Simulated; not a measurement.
The cell is Al4SbP3, ordered on the wurtzite lattice (Pm) with 8 atoms a cell; cell and atoms were relaxed with r2SCAN. Space group Pm (No. 6), monoclinic; a = 6.552 Å, b = 3.982 Å, c = 6.906 Å, β = 90.0° in the conventional setting, 22.52 Å³ an atom. P is surrounded by 4 Al at 2.40–2.43 Å; P is surrounded by 4 Al at 2.37–2.41 Å; P is surrounded by 4 Al at 2.34–2.42 Å; Sb is surrounded by 4 Al at 2.58–2.63 Å; Al is surrounded by 3 P at 2.39–2.40 Å and 1 Sb at 2.60 Å; Al is surrounded by 2 P at 2.34–2.37 Å and 2 Sb at 2.58 Å; Al is surrounded by 4 P at 2.41–2.43 Å; Al is surrounded by 3 P at 2.41–2.42 Å and 1 Sb at 2.63 Å.

```yaml
crystal:
  lattice:
    - [6.55201, 0.00000, 0.00153]
    - [0.00000, 3.98232, 0.00000]
    - [0.00163, 0.00000, 6.90582]
  atoms:
    - { symbol: P, position: [0.99670, 0.00000, 0.32554] }
    - { symbol: P, position: [0.00077, 0.50000, 0.84041] }
    - { symbol: P, position: [0.49850, 0.50000, 0.17015] }
    - { symbol: Sb, position: [0.50563, 0.00000, 0.66344] }
    - { symbol: Al, position: [0.36269, 0.00000, 0.31158] }
    - { symbol: Al, position: [0.36187, 0.50000, 0.85667] }
    - { symbol: Al, position: [0.86745, 0.50000, 0.16636] }
    - { symbol: Al, position: [0.90640, 0.00000, 0.66587] }
```

The questions ask for values computed with an electronic-structure code on this geometry. No magnetic order. The prototype was imposed, so other structures may be more stable.

Given (4×6×4 mesh): The r2SCAN gap is indirect, 1.07 eV (Γ to D), below the direct gap of 1.16 eV at Γ.

**Question.** Estimate the gap with PBE on 4×6×4.

**Answer.** The PBE gap is indirect, 0.78 eV (Γ to D), below the direct gap of 0.87 eV at Γ. The gap differs by -0.29 eV from r2SCAN's.

**Question.** Estimate the gap with PBE+SOC on 4×6×4.

**Answer.** With PBE+SOC the valence top lies at Γ and the conduction bottom at D, 0.75 eV higher; the smallest vertical gap, at Γ, is 0.83 eV. Spin-orbit coupling itself accounts for -0.032 eV. The gap differs by -0.32 eV from r2SCAN's.

**Question.** What does HSE06 give for the gap (2×4×2 mesh)?

**Answer.** With HSE06 the valence top lies at Γ and the conduction bottom at D, 1.39 eV higher; the smallest vertical gap, at Γ, is 1.49 eV. The gap differs by +0.32 eV from r2SCAN's.

**Question.** How does the gap change from r2SCAN to PBE0 (2×4×2)?

**Answer.** With PBE0 the valence top lies at Γ and the conduction bottom at D, 2.07 eV higher; the smallest vertical gap, at Γ, is 2.17 eV. The gap differs by +1.00 eV from r2SCAN's.

**Question.** What do these levels agree on?

**Answer.** r2SCAN covers 48 % of the step from PBE to HSE06, while HSE06 needs about 4 times r2SCAN's rough cost (on a coarser mesh). Spin-orbit coupling moves the least or the direct gap by up to 0.03 eV, so it can be left out where a tenth of an eV counts. Among these functionals the gap stays indirect.

Only the levels marked +SOC include spin-orbit coupling.

Run times: 7 timed runs behind this (inputs of 8 atoms) needed 14 to 69 s of wall time each (median 51 s), on 4 threads of Arm Neoverse V1. Among them: PBE band structure, 14 s; r2SCAN single point, 14 s; PBE relaxation, 40 s; r2SCAN relaxation, 57 s; HSE06 single point, 68 s; PBE0 single point, 69 s. Launch command: `dft run input.yaml --threads 4 --pin off --max-ram 6451MiB --backend cpu --events-out ev --progress --plain --runs-dir out`. Each time covers all that its run computed. The hosts were shared with other jobs. The program was a development build.
